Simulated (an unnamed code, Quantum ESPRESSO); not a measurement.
# RbBr (Pm-3m): phonons by linear response, part 3 of 4

Wanted: phonon bands, density of states and zone-centre response of RbBr (Pm-3m).

Quantum ESPRESSO 7.5; DFT LDA, scalar-relativistic, plane waves, JTH PAW pseudopotentials.

So far, highest frequency (cm⁻¹): step 7 (interpolated phonon bands) 130. The relaxed cell has a = 3.978 Å (conventional setting).

## Step 8: Density of states

Sums over the zone need many more wavevectors than were solved, so the interpolation is sampled on a dense mesh.

Contents of matdyn.in:

```
&input
   asr = 'crystal'
   flfrc = 'x.fc'
   dos = .true.
   fldos = 'x.dos'
   nk1 = 11
   nk2 = 11
   nk3 = 11
   deltaE = 1.0
/
```

Started as:

```sh
$ matdyn.x -in matdyn.in > matdyn.out
```

Numbers of over 12 decimals in the logs are rounded to 6 here.

What it wrote:

```text
[banner, memory and clock lines left out]
Program MATDYN v.7.5

 mass for atomic type   1 not given; uses mass from file x.fc
 mass for atomic type   2 not given; uses mass from file x.fc
 Norm of the difference between old and new effective charges:    7.549e-17

 Norm of the difference between old and new force-constants:   3.77991e-05
```

Numbers from this step:

```
share of modes beyond 3i cm⁻¹ on the dense interpolated mesh : 0
zero-point energy per atom                                   : 14.1 meV
heat capacity at 300 K                                       : 24.65 J/(mol atoms K)
vibrational entropy at 300 K                                 : 51.42 J/(mol atoms K)
```

The phonon density of states has structure finer than the step of the table below, so its rows give means over 2.5 cm⁻¹, whole bins alone (the curve runs from 0 to 130 cm⁻¹). Peaks (cm⁻¹: height): total 56.00: 0.104, 64.00: 0.127, 71.00: 0.139, 81.00: 0.0914, 97.00: 0.152, 102.00: 0.135; Br 71.00: 0.0699, 97.00: 0.0882, 102.00: 0.0859; Rb 56.00: 0.0790, 64.00: 0.0783, 73.00: 0.0695, 82.00: 0.0452, 97.00: 0.0640, 102.00: 0.0486.

Tetrahedra. The phonon density of states by wavenumber; means over each step; values in 1/cm⁻¹/cell:

| wavenumber (cm⁻¹) | total | Br | Rb |
| --- | --- | --- | --- |
| 2.5 | 4.1e-5 | 2.2e-5 | 2.2e-5 |
| 5.0 | 1.6e-4 | 7.4e-5 | 8.1e-5 |
| 7.5 | 3.4e-4 | 1.6e-4 | 1.8e-4 |
| 10.0 | 6.1e-4 | 2.9e-4 | 3.1e-4 |
| 12.5 | 0.00115 | 5.5e-4 | 6.0e-4 |
| 15.0 | 0.00218 | 0.00104 | 0.00113 |
| 17.5 | 0.00310 | 0.00148 | 0.00162 |
| 20.0 | 0.00411 | 0.00195 | 0.00216 |
| 22.5 | 0.00550 | 0.00260 | 0.00289 |
| 25.0 | 0.00723 | 0.00340 | 0.00382 |
| 27.5 | 0.00915 | 0.00428 | 0.00487 |
| 30.0 | 0.0114 | 0.00530 | 0.00611 |
| 32.5 | 0.0137 | 0.00629 | 0.00738 |
| 35.0 | 0.0164 | 0.00748 | 0.00896 |
| 37.5 | 0.0200 | 0.00897 | 0.0110 |
| 40.0 | 0.0239 | 0.0105 | 0.0133 |
| 42.5 | 0.0282 | 0.0122 | 0.0160 |
| 45.0 | 0.0335 | 0.0141 | 0.0194 |
| 47.5 | 0.0404 | 0.0164 | 0.0240 |
| 50.0 | 0.0492 | 0.0187 | 0.0305 |
| 52.5 | 0.0631 | 0.0209 | 0.0422 |
| 55.0 | 0.0944 | 0.0239 | 0.0705 |
| 57.5 | 0.0839 | 0.0230 | 0.0609 |
| 60.0 | 0.0820 | 0.0295 | 0.0524 |
| 62.5 | 0.0960 | 0.0404 | 0.0556 |
| 65.0 | 0.108 | 0.0466 | 0.0613 |
| 67.5 | 0.110 | 0.0555 | 0.0544 |
| 70.0 | 0.125 | 0.0638 | 0.0612 |
| 72.5 | 0.136 | 0.0671 | 0.0689 |
| 75.0 | 0.115 | 0.0578 | 0.0570 |
| 77.5 | 0.0748 | 0.0378 | 0.0370 |
| 80.0 | 0.0782 | 0.0410 | 0.0372 |
| 82.5 | 0.0885 | 0.0445 | 0.0440 |
| 85.0 | 0.0688 | 0.0386 | 0.0302 |
| 87.5 | 0.0514 | 0.0317 | 0.0198 |
| 90.0 | 0.0605 | 0.0363 | 0.0241 |
| 92.5 | 0.0738 | 0.0467 | 0.0271 |
| 95.0 | 0.0992 | 0.0603 | 0.0389 |
| 97.5 | 0.123 | 0.0742 | 0.0490 |
| 100.0 | 0.107 | 0.0698 | 0.0375 |
| 102.5 | 0.119 | 0.0755 | 0.0434 |
| 105.0 | 0.0472 | 0.0285 | 0.0186 |
| 107.5 | 0.0274 | 0.0155 | 0.0119 |
| 110.0 | 0.0198 | 0.0109 | 0.00895 |
| 112.5 | 0.0159 | 0.00856 | 0.00735 |
| 115.0 | 0.0134 | 0.00710 | 0.00628 |
| 117.5 | 0.0115 | 0.00607 | 0.00548 |
| 120.0 | 0.00974 | 0.00509 | 0.00465 |
| 122.5 | 0.00818 | 0.00426 | 0.00392 |
| 125.0 | 0.00581 | 0.00302 | 0.00280 |
| 127.5 | 0.00313 | 0.00162 | 0.00151 |

Harmonic thermodynamic functions per atom, summed over the density of states scaled to three modes an atom; melting is ignored. Thermodynamic functions:

| T (K) | F_vib (meV/atom) | S (J/mol-atom/K) | C_V (J/mol-atom/K) |
| --- | --- | --- | --- |
| 0 | 14.1 | 0 | 0 |
| 50 | 12.14 | 11.19 | 16.94 |
| 100 | 2.47 | 25.15 | 22.48 |
| 200 | -32.93 | 41.49 | 24.29 |
| 300 | -81.42 | 51.42 | 24.65 |
| 400 | -138.6 | 58.53 | 24.78 |
| 500 | -202.2 | 64.07 | 24.84 |
| 600 | -271 | 68.6 | 24.87 |
| 700 | -344.2 | 72.44 | 24.89 |
| 800 | -421 | 75.76 | 24.9 |
| 900 | -501.1 | 78.69 | 24.91 |
| 1000 | -584 | 81.32 | 24.91 |

At 300 K the heat capacity has reached 99 % of the Dulong-Petit value.

## Step 9: Zone-centre analysis

A rigid shift of the crystal must cost nothing, but grids and finite bases break this; the acoustic sum rule is imposed before the matrix is diagonalised again. With Born charges the intensities follow, and the static dielectric tensor.

Contents of dynmat.in:

```
&input
   fildyn = 'x.dyn1'
   asr = 'simple'
   lperm = .true.
/
```

Started as:

```sh
$ dynmat.x -in dynmat.in > dynmat.out
```

What it wrote:

```text
[banner, memory and clock lines left out]
Program DYNMAT v.7.5

     Reading Dynamical Matrix from file x.dyn1
     ...Force constants read
     ...epsilon and Z* read
     A direction for q was not specified:TO-LO splitting will be absent

     Polarizability (A^3 units)
     multiply by 0.582748 for Clausius-Mossotti correction
        10.762393    0.000000    0.000000
         0.000000   10.762393    0.000000
         0.000000    0.000000   10.762393

     IR activities are in (D/A)^2/amu units

# mode   [cm-1]    [THz]      IR
    1      0.00    0.0000    0.0000
    2      0.00    0.0000    0.0000
    3      0.00    0.0000    0.0000
    4     88.81    2.6624    0.8364
    5     88.81    2.6624    0.8364
    6     88.81    2.6624    0.8364

Electronic dielectric permittivity tensor (relative, adimensional)
         3.148019    0.000000    0.000000
         0.000000    3.148019    0.000000
         0.000000    0.000000    3.148019

 ... with zone-center polar mode contributions
         6.740184    0.000000    0.000000
         0.000000    6.740184    0.000000
         0.000000    0.000000    6.740184
```

Numbers from this step:

```
highest optical zone-centre mode (no LO-TO term) : 88.81 cm⁻¹
lowest optical zone-centre mode                  : 88.81 cm⁻¹
mean static dielectric constant                  : 6.740
```

Zone-centre frequencies as printed; negative means imaginary. Modes:

| mode | frequency (cm⁻¹) |
| --- | --- |
| 1 | 0 |
| 2 | 0 |
| 3 | 0 |
| 4 | 88.81 |
| 5 | 88.81 |
| 6 | 88.81 |

Degenerate modes summed, no LO-TO term. Infrared lines, with heights relative to the strongest:

| position (cm⁻¹) | lines merged | label | IR intensity, relative |
| --- | --- | --- | --- |
| 89 | 3 | T1u | 100 |

Static dielectric tensor (ions relaxed, fixed cell):

```
6.74 0.00 0.00
0.00 6.74 0.00
0.00 0.00 6.74
```

The rule moves no optical mode by more than 0.1 cm⁻¹.

## Step 10: Sum rules set otherwise (asr no)

Without the rule the raw error of the acoustic modes shows.

Contents of dynmat.in:

```
&input
   fildyn = 'x.dyn1'
   asr = 'no'
   lperm = .true.
/
```

Started as:

```sh
$ dynmat.x -in dynmat.in > dynmat.out
```

What it wrote:

```text
[banner, memory and clock lines left out]
Program DYNMAT v.7.5

     Reading Dynamical Matrix from file x.dyn1
     ...Force constants read
     ...epsilon and Z* read
     A direction for q was not specified:TO-LO splitting will be absent

     Polarizability (A^3 units)
     multiply by 0.582748 for Clausius-Mossotti correction
        10.762393    0.000000    0.000000
         0.000000   10.762393    0.000000
         0.000000    0.000000   10.762393

     IR activities are in (D/A)^2/amu units

# mode   [cm-1]    [THz]      IR
    1      2.63    0.0788    0.0000
    2      2.63    0.0788    0.0000
    3      2.63    0.0788    0.0000
    4     88.85    2.6636    0.8364
    5     88.85    2.6636    0.8364
    6     88.85    2.6636    0.8364

Electronic dielectric permittivity tensor (relative, adimensional)
         3.148019    0.000000    0.000000
         0.000000    3.148019    0.000000
         0.000000    0.000000    3.148019

 ... with zone-center polar mode contributions
         6.737090   -0.000000    0.000000
        -0.000000    6.737090    0.000000
         0.000000    0.000000    6.737090
```

Read from the output:

* highest optical zone-centre mode (no LO-TO term): 88.85 cm⁻¹
* lowest optical zone-centre mode: 88.85 cm⁻¹
* mean static dielectric constant: 6.737

Zone-centre frequencies as printed; negative means imaginary. Modes:

| mode | frequency (cm⁻¹) |
| --- | --- |
| 1 | 2.63 |
| 2 | 2.63 |
| 3 | 2.63 |
| 4 | 88.85 |
| 5 | 88.85 |
| 6 | 88.85 |

Against the first rule no mode moves by more than 2.7 cm⁻¹.

## Step 11: Sum rules set otherwise: a sum rule for molecules or wires on a crystal

This rule also removes rotations, which suits molecules and not a crystal; it is tried to see the harm.

Contents of dynmat.in:

```
&input
   fildyn = 'x.dyn1'
   asr = 'zero-dim'
   lperm = .true.
/
```

Started as:

```sh
$ dynmat.x -in dynmat.in > dynmat.out
```

What it wrote:

```text
[banner, memory and clock lines left out]
Program DYNMAT v.7.5

     Reading Dynamical Matrix from file x.dyn1
     ...Force constants read
     ...epsilon and Z* read
     Acoustic Sum Rule: || Z*(ASR) - Z*(orig)|| =    2.447061E+00
     Acoustic Sum Rule: ||dyn(ASR) - dyn(orig)||=    6.978492E-02
     A direction for q was not specified:TO-LO splitting will be absent

     Polarizability (A^3 units)
     multiply by 0.582748 for Clausius-Mossotti correction
        10.762393    0.000000    0.000000
         0.000000   10.762393    0.000000
         0.000000    0.000000   10.762393

     IR activities are in (D/A)^2/amu units

# mode   [cm-1]    [THz]      IR
    1     -0.00   -0.0000    0.0000
    2     -0.00   -0.0000    0.0000
    3     -0.00   -0.0000    0.0000
    4      0.00    0.0000    0.0000
    5      0.00    0.0000    0.0000
    6     88.85    2.6636    0.8364

Electronic dielectric permittivity tensor (relative, adimensional)
         3.148019    0.000000    0.000000
         0.000000    3.148019    0.000000
         0.000000    0.000000    3.148019

 ... with zone-center polar mode contributions
         4.344359    1.196340    1.196340
         1.196340    4.344359    1.196340
         1.196340    1.196340    4.344359
```

The program raised no error, yet the settings are not those of a careful run.

The fault: a sum rule for molecules or wires on a crystal; 2 optical modes are projected out to zero frequency, as if they were rotations, and the static dielectric tensor is spoilt.

For a crystal the rule has to be 'simple' or 'crystal'.

Zone-centre frequencies as printed; negative means imaginary. Modes:

| mode | frequency (cm⁻¹) |
| --- | --- |
| 1 | 0 |
| 2 | 0 |
| 3 | 0 |
| 4 | 0 |
| 5 | 0 |
| 6 | 88.85 |

## Step 12: The LO-TO splitting (1 0 0)

A longitudinal polar mode sets up a macroscopic field that stiffens it; the term hangs on the direction from which q goes to zero.

Contents of dynmat.in:

```
&input
   fildyn = 'x.dyn1'
   asr = 'simple'
   q(1) = 1.0
   q(2) = 0.0
   q(3) = 0.0
/
```

Started as:

```sh
$ dynmat.x -in dynmat.in > dynmat.out
```

What it wrote:

```text
[banner, memory and clock lines left out]
Program DYNMAT v.7.5

     Reading Dynamical Matrix from file x.dyn1
     ...Force constants read
     ...epsilon and Z* read

     Polarizability (A^3 units)
     multiply by 0.582748 for Clausius-Mossotti correction
        10.762393    0.000000    0.000000
         0.000000   10.762393    0.000000
         0.000000    0.000000   10.762393

     IR activities are in (D/A)^2/amu units

# mode   [cm-1]    [THz]      IR
    1      0.00    0.0000    0.0000
    2      0.00    0.0000    0.0000
    3      0.00    0.0000    0.0000
    4     88.81    2.6624    0.8364
    5     88.81    2.6624    0.8364
    6    129.95    3.8957    0.8364
```

Numbers from this step:

| Property | Result |
| --- | --- |
| highest mode moved by the LO-TO term | 129.9 cm⁻¹ |

Zone-centre frequencies as printed; negative means imaginary. Modes:

| mode | frequency (cm⁻¹) |
| --- | --- |
| 1 | 0 |
| 2 | 0 |
| 3 | 0 |
| 4 | 88.81 |
| 5 | 88.81 |
| 6 | 129.9 |

The field moves one mode, from 89 to 130 cm⁻¹; the others stay.

## Step 13: The dispersion under another sum rule (asr no)

The sum rule corrects the force constants themselves, so it can shift branches at any wavevector, low ones most.

Contents of matdyn.in:

```
&input
   asr = 'no'
   flfrc = 'x.fc'
   flfrq = 'x.freq'
   flvec = 'x.modes'
   q_in_band_form = .true.
   q_in_cryst_coord = .true.
/
8
  0.0000000   0.0000000   0.0000000   8  ! GAMMA
  0.0000000   0.5000000   0.0000000   8  ! X
  0.5000000   0.5000000   0.0000000   8  ! M
  0.0000000   0.0000000   0.0000000   8  ! GAMMA
  0.5000000   0.5000000   0.5000000   8  ! R
  0.0000000   0.5000000   0.0000000   1  ! X
  0.5000000   0.5000000   0.5000000   8  ! R
  0.5000000   0.5000000   0.0000000   1  ! M
```

Started as:

```sh
$ matdyn.x -in matdyn.in > matdyn.out
```

What it wrote:

```text
[banner, memory and clock lines left out]
Program MATDYN v.7.5

 mass for atomic type   1 not given; uses mass from file x.fc
 mass for atomic type   2 not given; uses mass from file x.fc
```

This step gave:

```
lowest frequency on the path : 2.627 cm⁻¹
```

At the labelled points the branches move by no more than 2.7 cm⁻¹.

## Step 14: A changed mass

Force constants don't depend on the masses, so an isotope effect costs no new response.

Contents of matdyn.in:

```
&input
   asr = 'crystal'
   flfrc = 'x.fc'
   flfrq = 'x.freq'
   flvec = 'x.modes'
   q_in_band_form = .true.
   q_in_cryst_coord = .true.
   amass(1) = 85.468
   amass(2) = 159.808
/
8
  0.0000000   0.0000000   0.0000000   8  ! GAMMA
  0.0000000   0.5000000   0.0000000   8  ! X
  0.5000000   0.5000000   0.0000000   8  ! M
  0.0000000   0.0000000   0.0000000   8  ! GAMMA
  0.5000000   0.5000000   0.5000000   8  ! R
  0.0000000   0.5000000   0.0000000   1  ! X
  0.5000000   0.5000000   0.5000000   8  ! R
  0.5000000   0.5000000   0.0000000   1  ! M
```

Started as:

```sh
$ matdyn.x -in matdyn.in > matdyn.out
```

What it wrote:

```text
[banner, memory and clock lines left out]
Program MATDYN v.7.5

 Norm of the difference between old and new effective charges:    7.549e-17

 Norm of the difference between old and new force-constants:   3.77991e-05
```

Read from the output:

- lowest frequency on the path: 0 cm⁻¹

Matdyn.x, sum rule crystal. Phonon branches along the path, in cm⁻¹:

| point | branch 1 | branch 2 | branch 3 | branch 4 | branch 5 | branch 6 |
| --- | --- | --- | --- | --- | --- | --- |
| Γ | 0 | 0 | 0 | 76 | 76 | 112 |
| halfway | 27 | 27 | 49 | 70 | 70 | 109 |
| X | 46 | 46 | 58 | 58 | 74 | 104 |
| halfway | 44 | 53 | 56 | 59 | 80 | 95 |
| M | 42 | 53 | 53 | 54 | 91 | 91 |
| halfway | 33 | 37 | 61 | 65 | 85 | 93 |
| Γ | 0 | 0 | 0 | 76 | 76 | 112 |
| halfway | 44 | 44 | 63 | 79 | 79 | 84 |
| R | 65 | 65 | 65 | 80 | 80 | 80 |
| halfway | 52 | 54 | 57 | 68 | 80 | 90 |
| X | 46 | 46 | 58 | 58 | 74 | 104 |
| jump to R | 65 | 65 | 65 | 80 | 80 | 80 |
| halfway | 55 | 57 | 57 | 68 | 87 | 87 |
| M | 42 | 53 | 53 | 54 | 91 | 91 |

The phonon branches as a text plot (rows in cm⁻¹):

```
    110 |*****                  *****
    105 |     ****             *                         *
    100 |         **          *      *                ***
     96 |           *                                *
     91 |            ****** **        **            *          **
     86 |            *    ****                    **        ***
     82 |           *         **        *************     **
     77 |**        *            ***********     **   *    **
     72 |  **  ****            *                  **  ****  *
     68 |    **            *  *                     *        *
     63 |     *    *      * **          ***  *****   ***  **  *
     58 |    * ******     ****             **    *********  ** *
     54 |          *******            **  *       ***        ****
     49 |   *    **       *   *                      ****     *
     44 |      *******     *            **              **     **
     40 |  *  *       ********       *
     35 |    *              ** *      **
     30 |                     *
     26 | * *                 *      *
     21 |  *                   *   **
     16 |                      ***
     12 |**                     ** **
      7 |*
      2 |                         *
         Γ      X      M          Γ            R        X|R     M
```

The top of the path falls from 130 to 112 cm⁻¹, a ratio of 0.86; a mode of that atom alone would give 0.71.

[end of part 3 of 4]

[Host names and launcher messages were left out of these logs when they were recorded.]

[Logs are printed without paths, hosts, clocks, repeated set-up lines and the standing remarks that a program may print on its own settings, such as how far it seeks lower states.]

[Hosts, paths, dates, database ids (printed as entryN), source tags and the programs' standing remarks are cut or masked in the printed files.]
